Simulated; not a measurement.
Computed with DFT PBE, scalar-relativistic, plane waves, PAW. All cells share a 420 eV cutoff and Γ-centred k meshes spaced at most about 0.3 Å⁻¹ (about 0.25 or finer for metals, 2π included). No spin polarisation.

Temperature and zero-point effects are left out.

Two forms of InP2N3 were relaxed alike.

A.

```xyz
6
Lattice="5.3328 0.0000 0.0000 -2.6664 4.6184 0.0000 0.0000 0.0000 2.6416" Properties=species:S:1:pos:R:3 pbc="T T T"
In    0.0000    0.0000    0.0000
P     0.0000    3.0789    0.0000
P     2.6664    1.5395    0.0000
N     2.6664    0.0000    1.3208
N     1.3332    2.3092    1.3208
N    -1.3332    2.3092    1.3208
```

B.

```xyz
6
Lattice="2.9959 0.0000 0.0000 0.0000 2.9959 0.0000 0.0000 0.0000 11.2957" Properties=species:S:1:pos:R:3 pbc="T T T"
In    1.4980    1.4980    1.9198
P     0.0000    0.0000   10.3265
P     1.4980    1.4980    8.1852
N     0.0000    0.0000    8.5367
N     0.0000    0.0000    0.6141
N     1.4980    1.4980    9.9526
```

Task: Which form is favoured at zero pressure, and by what margin per atom?

Result: B is lower, by 0.47 eV/atom. A has space group P6/mmm (No. 191), 10.8 Å³/atom and no gap on its mesh; B has space group P4mm (No. 99), 16.9 Å³/atom and no gap. Counting N atoms around In and P (those within 1.25 times the shortest such distance or 1.15 times the sum of covalent radii; a plus sign parts nearer from farther groups; the shortest distance is added where it is long for a bond; a slash parts the counts of unlike sites), A has In 12 from 3.0 Å, P 6 and B has In 4, P 1+1/1+4. Even the lower one lies +0.62 eV/atom against the reference forms of the elements (uncorrected), so neither is stable at this level. In A, In has 2 In at 2.64 Å and 12 N at 2.98 Å; P has 6 N at 2.03 Å; N is surrounded by 4 P at 2.03 Å, 6 N at 2.64–2.67 Å and 4 In at 2.98 Å. In B, In has 4 N at 2.49 Å; around P on its first site lie 1 N at 1.58 Å and 1 N at 1.79 Å; around N on its first site lie 1 P at 1.79 Å and 4 P at 2.15 Å; 3 more sites not described. Both come from invented guesses. The lowest form computed isn't among them: it has space group C2/m (No. 12), 13.3 Å³/atom and lies 24 meV/atom below the best shown.

Weakly bound directions are ill-defined at this level, which has no dispersion term (P4mm), and this can change margins and order among such cells. Cells relaxed within their symmetry can be saddle points. Some types were kept out of the candidates beforehand, so the set may lack a known form.

The preference for B reflects bonding rather than packing: it wins despite the larger volume per atom. In A, phosphorus is spread over six N at 2.03 Å, too long for normal P–N bonds, while In sits in a loose nitrogen cage with In neighbours compressed to 2.64 Å. Such dense, intermetallic-like packing suits directional P–N bonding poorly. B recovers some of that bonding through the short contacts of 1.58 and 1.79 Å, but its P–N contacts at 2.15 Å and In–N contacts at 2.49 Å remain weak.

The even electron count would permit a gap, so the metallicity is not forced by composition. In B, close In–In contacts within the layer probably contribute through overlapping In 5s and 5p states. Because phosphorus forms strong bonds to nitrogen in its known nitride P3N5, even though In–N bonds are comparatively weak, the positive energy relative to the elements probably says more about these unfavourable frameworks than about In–P–N chemistry. Compression should favour the denser A, but the zero-pressure energies alone do not establish a transition.
